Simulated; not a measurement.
The calculation used DFT PBE, scalar-relativistic, plane waves, PAW. Settings: cutoff 420 eV, Γ-centred meshes spaced at most about 0.3 Å⁻¹ (2π included), Gaussian smearing. No spin polarisation.

These are static total energies at zero pressure.

Question: Which of these relaxed structures of Sc₂NF₃ is the lowest in energy?
1.

```
CELL_PARAMETERS angstrom
-1.91343 2.03698 5.79702
1.91343 -2.03698 5.79702
1.91343 2.03698 -5.79702
ATOMIC_POSITIONS crystal
Sc 0.26908 0.76907 0.50000
Sc 0.02622 0.02622 0.00000
N 0.19373 0.19373 0.00000
F 0.81383 0.81383 0.00000
F 0.46177 0.96177 0.50000
F 0.98537 0.48537 0.50000
```

2.

```
CELL_PARAMETERS angstrom
3.28815 0.00000 0.00000
0.00000 3.55614 3.47919
0.00000 -3.55614 3.47919
ATOMIC_POSITIONS crystal
Sc 0.50000 0.52726 0.52726
Sc 0.00000 0.97114 0.97114
N 0.00000 0.69595 0.69595
F 0.00000 0.29665 0.29665
F 0.50000 0.19492 0.81408
F 0.50000 0.81408 0.19492
```

3.

```
CELL_PARAMETERS angstrom
5.40540 0.00000 0.00000
0.00000 5.42367 0.00000
-2.68391 0.00000 5.65485
ATOMIC_POSITIONS crystal
Sc 0.07319 0.42946 0.67111
Sc 0.92681 0.92946 0.32889
Sc 0.59700 0.98760 0.67092
Sc 0.40300 0.48760 0.32908
N 0.75529 0.70854 0.51061
N 0.24471 0.20855 0.48939
F 0.92845 0.20881 0.85949
F 0.07155 0.70881 0.14051
F 0.39099 0.45690 0.99967
F 0.60901 0.95690 0.00033
F 0.70776 0.20868 0.41481
F 0.29224 0.70868 0.58519
```

4.

```
CELL_PARAMETERS angstrom
3.65335 0.00000 0.00000
0.00000 3.65335 0.00000
0.00000 0.00000 5.23194
ATOMIC_POSITIONS crystal
Sc 0.00000 0.50000 0.28600
Sc 0.50000 0.00000 0.71400
N 0.00000 0.00000 0.50000
F 0.50000 0.50000 0.00000
F 0.00000 0.00000 0.00000
F 0.50000 0.50000 0.50000
```

Answer: 3. The next of these, cell 2, lies 46 meV/atom higher. Forms: cell 3 P2_1; cell 2 Amm2; cell 1 Imm2; cell 4 P-4m2. Counting F or N atoms around Sc (for each partner element, those within 1.25 times its shortest distance or 1.15 times the sum of covalent radii, where it is the nearest in units of that sum or under 1.3; a plus sign parts groups by distance over the sum of covalent radii; a slash parts the counts of unlike sites): cell 3 has Sc 6; cell 2 has Sc 1+5/2+4; cell 1 has Sc 5/5+1; cell 4 has Sc 8. All come from invented guesses.

Cells relaxed within their symmetry can be saddle points. Some structure types and database cells were kept out of the candidates from the start, so a known form may be missing.
